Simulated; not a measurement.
Cu Kα1 powder pattern (kinematic, no thermal factors).
```json
{"2θ (°)": "14.20", "relative intensity": "4"}
{"2θ (°)": "22.49", "relative intensity": "4"}
{"2θ (°)": "23.33", "relative intensity": "4"}
{"2θ (°)": "23.78", "relative intensity": "32"}
{"2θ (°)": "23.81", "relative intensity": "100"}
{"2θ (°)": "27.56", "relative intensity": "5"}
{"2θ (°)": "28.52", "relative intensity": "3"}
{"2θ (°)": "31.75", "relative intensity": "5"}
{"2θ (°)": "34.14", "relative intensity": "2"}
{"2θ (°)": "37.99", "relative intensity": "3"}
{"2θ (°)": "39.34", "relative intensity": "49"}
{"2θ (°)": "39.38", "relative intensity": "51"}
{"2θ (°)": "40.60", "relative intensity": "1"}
{"2θ (°)": "42.07", "relative intensity": "2"}
{"2θ (°)": "46.49", "relative intensity": "16"}
{"2θ (°)": "46.53", "relative intensity": "31"}
{"2θ (°)": "46.55", "relative intensity": "16"}
{"2θ (°)": "48.74", "relative intensity": "1"}
{"2θ (°)": "51.45", "relative intensity": "1"}
{"2θ (°)": "55.88", "relative intensity": "1"}
{"2θ (°)": "56.89", "relative intensity": "16"}
{"2θ (°)": "60.79", "relative intensity": "2"}
{"2θ (°)": "62.48", "relative intensity": "5"}
{"2θ (°)": "62.53", "relative intensity": "6"}
{"2θ (°)": "62.57", "relative intensity": "13"}
{"2θ (°)": "66.66", "relative intensity": "1"}
{"2θ (°)": "70.50", "relative intensity": "1"}
{"2θ (°)": "71.31", "relative intensity": "7"}
{"2θ (°)": "71.39", "relative intensity": "16"}
{"2θ (°)": "71.42", "relative intensity": "8"}
{"2θ (°)": "76.36", "relative intensity": "1"}
{"2θ (°)": "76.41", "relative intensity": "3"}
{"2θ (°)": "76.45", "relative intensity": "7"}
{"2θ (°)": "76.48", "relative intensity": "7"}
{"2θ (°)": "78.53", "relative intensity": "2"}
{"2θ (°)": "84.64", "relative intensity": "5"}
{"2θ (°)": "84.74", "relative intensity": "5"}
{"2θ (°)": "88.06", "relative intensity": "1"}
{"2θ (°)": "89.50", "relative intensity": "4"}
{"2θ (°)": "89.55", "relative intensity": "4"}
{"2θ (°)": "89.62", "relative intensity": "5"}
{"2θ (°)": "89.63", "relative intensity": "5"}
```

The pattern is computed from a structure relaxed with DFT PBE, scalar-relativistic, plane waves, PAW. No spin polarisation. Its elements are Al, In, Sb.

Problem. Give the structure.

Solution. Al2In3Sb5.
Space group R3m:H (No. 160). a = 4.572 Å, b = 4.572 Å, c = 56.076 Å, α = 90.00°, β = 90.00°, γ = 120.00°
```tsv
atom	site	symmetry	x	y	z
Al	3a	3m	0.0000	0.0000	0.0007
Al	3a	3m	0.6667	0.3333	0.1328
In	3a	3m	0.3333	0.6667	0.2678
In	3a	3m	0.0000	0.0000	0.1986
In	3a	3m	0.3333	0.6667	0.0665
Sb	3a	3m	0.6667	0.3333	0.2861
Sb	3a	3m	0.3333	0.6667	0.2168
Sb	3a	3m	0.0000	0.0000	0.1473
Sb	3a	3m	0.6667	0.3333	0.0848
Sb	3a	3m	0.3333	0.6667	0.0153
```

A pattern alone doesn't exclude other cells with like lines; this is the one computed.

It was reached by relaxing an invented guess, and it needn't be the stable form of this composition.

Wall times with 10 atoms in the input, where recorded: PBE cell relaxation, 8.6 min; PBE single point, 10 min. They ran on 4 threads of Arm Neoverse V2. Launch command: `dft run input.yaml --threads 4 --pin off --max-ram 8192MiB --backend cpu --events-out ev --progress --plain --runs-dir out`. Each time covers all that its run computed. The hosts were shared with other jobs. The program was a development build.
